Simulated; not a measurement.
The elements of this relaxed trial crystal are hidden behind letters.

```
lattice vectors (Å)
  -2.2053    2.2053   15.5727
   2.2053   -2.2053   15.5727
   2.2053    2.2053  -15.5727
fractional positions
X 0.2007 0.2007 0.0000
X 0.7993 0.7993 0.0000
Z 0.6009 0.6009 0.0000
Z 0.3991 0.3991 0.0000
Z 0.0000 0.0000 0.0000
Q 0.1515 0.6515 0.5000
Q 0.7500 0.2500 0.5000
Q 0.3485 0.8485 0.5000
Q 0.9495 0.4495 0.5000
Q 0.5505 0.0505 0.5000
```

Method: DFT PBE, scalar-relativistic, plane waves, PAW. Settings of the last relaxation (10-atom cell): 420 eV, 12×12×12 k points, Gaussian smearing of 0.10 eV, no spin polarisation.

| Item | Value |
| --- | --- |
| Space group | I-4m2 (No. 119) |
| Conventional cell | a = 4.411 Å, c = 31.145 Å |
| Volume per atom | 30.29 Å³ |
| Density | 6.70 g/cm³ |
| Energy over the elements | −0.38 eV/atom |
| Gap on the 12×12×12 mesh of the 10-atom cell | 0 eV (the bands meet within 0.015 eV) |

Energies are uncorrected and count from the elements' standard states at the same level.

Task: X is a d-block element of period 5, Z is a d-block element of period 6 and Q is a p-block element of period 4. Which elements are they?

Result: X = Cd, Z = Hg, Q = Se, so the formula is Cd2Hg3Se5. Density times volume gives a mean mass of 6.70 × 30.29/1.6605 = 122.2 u per atom, and this set has 122.1 u. Cd has 4 Se at 2.69 Å; Hg on a site of symmetry 2mm has 4 Se at 2.71 Å; Se on a site of symmetry 2mm has 2 Cd at 2.69 Å and 2 Hg at 2.71 Å; 3 more sites not described. Other sets within the hints have nearly the same mass, so mass alone doesn't settle it; this one was computed.

Spin–orbit coupling, which can matter for Hg, is left out. A later test with randomly moved atoms came back to the same energy, though modes that don't fit the test's cell weren't probed.

Wall-clock times with 10 atoms in the input, where recorded: PBE single point, 14 s; PBE cell relaxation (2 runs), 79 s to 7.2 min each. They ran on 4 threads of AMD EPYC 7R43 (Zen 3). Launch command: `dft run input.yaml --threads 4 --pin off --max-ram 8192MiB --backend cpu --events-out ev --progress --plain --runs-dir out`. The times give a sense of scale, and aren't a controlled comparison. The hosts were shared with other jobs. The program was a development build.
